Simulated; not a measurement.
**Levels of theory for LaSc3N4 (ordering on wurtzite)**

All numbers come from a plane-wave code. Simulation only: non-magnetic, and no claim that this is the phase found in nature.

LaSc3N4, ordered on the wurtzite lattice (Cm) with 8 atoms a cell (no longer in that coordination), relaxed with r2SCAN. Space group Cm (No. 8), monoclinic; conventional cell a = 11.756 Å, b = 3.807 Å, c = 6.638 Å, β = 123.2°, 15.54 Å³ an atom. Sc is surrounded by 4 N at 2.13–2.22 Å; Sc is surrounded by 5 N at 2.04–2.40 Å; N is surrounded by 4 Sc at 2.13–2.45 Å and 1 La at 2.45 Å; N is surrounded by 4 Sc at 2.22–2.27 Å and 1 La at 2.71 Å; Sc is surrounded by 5 N at 2.11–2.45 Å; La is surrounded by 5 N at 2.29–2.71 Å; N is surrounded by 2 Sc at 2.04–2.11 Å and 2 La at 2.29 Å; N is surrounded by 4 Sc at 2.17–2.40 Å and 1 La at 2.47 Å.

```
Sc N La
1.0
     5.84788   -1.90329   -0.59189
     5.84788    1.90329   -0.59189
    -3.05689    0.00000    5.89244
Sc N La
3 4 1
Direct
  0.99900 0.99900 0.32972
  0.27653 0.27653 0.93466
  0.53422 0.53422 0.86216
  0.78360 0.78360 0.09623
  0.04580 0.04580 0.70195
  0.32022 0.32022 0.67634
  0.52009 0.52009 0.19657
  0.77055 0.77055 0.45236
```

On this one geometry the levels give:
```
  level  k mesh  gap (eV)      kind                  edges  least direct gap (eV)
    PBE   8×8×6      1.85  indirect       Γ → C₂–Y₂ (0.20)                   2.13
PBE+SOC   8×8×6      1.81  indirect  L₂ → (0.328, -1/3, 0)                   2.06
 r2SCAN   8×8×6      2.14  indirect  L₂ → (0.328, -1/3, 0)                   2.43
  HSE06   4×4×4      2.82  indirect   Γ → (0.328, -1/3, 0)                   3.17
   PBE0   4×4×4      3.52  indirect   Γ → (0.328, -1/3, 0)                   3.88
```
PBE: smearing of 0.02 eV; the others have fixed occupations.
Wave cutoffs: 420 eV, 500 eV (r2SCAN).
Points off the special ones are mesh points or PBE's searched band edges, reused at the other levels.

The HSE06 gap is indirect, 2.82 eV (Γ to k = (0.328, -1/3, 0)), below the direct gap of 3.17 eV at C. Spin-orbit coupling changes the PBE gap by -0.040 eV, to 1.81 eV.

r2SCAN covers 30 % of the step from PBE to HSE06, while HSE06 needs about 4 times r2SCAN's rough cost (on a coarser mesh). For gaps to 0.1 eV, spin-orbit coupling (up to 0.07 eV here) is at the margin. Among these functionals the gap stays indirect.

Only the levels marked +SOC include spin-orbit coupling.

Coordinates of k points refer to the reciprocal vectors of the primitive cell of the runs.

Time and hardware: 7 timed runs behind this (inputs of 8 atoms) took 23 s to 3.6 min of wall time each (median 2.3 min), on 4 threads of Arm Neoverse V1. Among them: PBE band structure, 23 s; r2SCAN single point, 49 s; r2SCAN relaxation, 2 min; PBE relaxation, 2.3 min; HSE06 single point, 3.6 min; PBE0 single point, 3.6 min. Launch command: `dft run input.yaml --threads 4 --pin off --max-ram 6451MiB --backend cpu --events-out ev --progress --plain --runs-dir out`. This isn't a like-for-like benchmark. The hosts were shared, so the times are rough. The program was a development build.
